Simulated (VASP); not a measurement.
# N₂: self-consistent run

N₂, molecule in box, 2 atoms in the cell. RPBE; PAW potentials N (PBE set).

What the run is for: levels.

## Input

INCAR:
```
SYSTEM = N
GGA = RP
ISMEAR = 0
SIGMA = 0.03
LWAVE = .False.
LCHARG = .False.
ISIF = 0
PREC = Accurate
LASPH = .True.
LREAL = .False.
ALGO = Normal
EDIFF = 1E-8
NELM = 120
GGA_COMPAT = .False.
ENCUT = 720
EFERMI = MIDGAP
NBANDS = 25
ADDGRID = .False.
```

KPOINTS:
```
k-points
0
Gamma
  1 1 1
```

POSCAR:
```
N
1.0
   10.0000000000      0.0000000000      0.0000000000
    0.0000000000     10.0000000000      0.0000000000
    0.0000000000      0.0000000000     10.0000000000
N
2
Direct
    0.5478500000      0.4870700000      0.5273800000
    0.4547500000      0.5171300000      0.4794200000
```

Commands:
```
cat potpaw_PBE.64/N/POTCAR > POTCAR
mpirun -np 1 vasp_gam > vasp.out
```

## Result

- Gap on the mesh (eV): 8.384
- Fermi level (eV): -5.833

Levels at the zone centre (eV from the valence top there):

| 1 | 2 | 3 |
|---|---|---|
| -1.490 | 0.000 | 8.384 |

The largest force is 4.420 eV/A.

VASP 6.6.1 took 84 s on 1 core (AMD EPYC 9R45 (Zen 5)), a shared host.
